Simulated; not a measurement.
GeS under compression and expansion

```xyz
2
Lattice="0.0000 2.7180 2.7180 2.7180 0.0000 2.7180 2.7180 2.7180 0.0000" Properties=species:S:1:pos:R:3 pbc="T T T"
Ge    0.0000    0.0000    0.0000
S     2.7180    2.7180    2.7180
```

The cell was built from the rocksalt type and relaxed in the same program, and has space group Fm-3m; it needn't be a known or the stable phase.

Methods: DFT, PBE, all-electron LAPW, scalar-relativistic; DFT, PBE, PAW with the program's default frozen-core files, scalar-relativistic.

For LAPW: a Γ-centred 14×14×14 k mesh, Fermi–Dirac smearing of 0.05 eV, basis error target 1 meV/atom, no spin polarisation. PAW takes a cutoff of 420 eV at this cell. The runs share mesh, smearing and spin set-up. Plane-wave (PAW) pressures include the program's estimate of the Pulay term.

The cell above is scaled evenly, with fractional coordinates and shape held.

(1) Estimate the equilibrium volume and bulk modulus that full-potential LAPW gives for this fixed shape.

Answers

(1) V0 = 20.08 Å³/atom, B0 = 63 GPa, B0′ = 3.9, from a third-order Birch–Murnaghan fit to these pressures:
```tsv
V/V(cell)	V (Å³/atom)	P, LAPW (GPa)	P, PAW (GPa)
0.9500	19.076	3.59	3.56
0.9750	19.578	1.69	1.66
1.0000	20.080	0.01	-0.02
1.0250	20.582	-1.48	-1.50
1.0500	21.084	-2.79	-2.82
```

Timing: 10 timed runs behind this (inputs of 2 atoms) took 4.2 to 19 s of wall time each (median 13 s), on one thread (processor not recorded). The program was a development build.
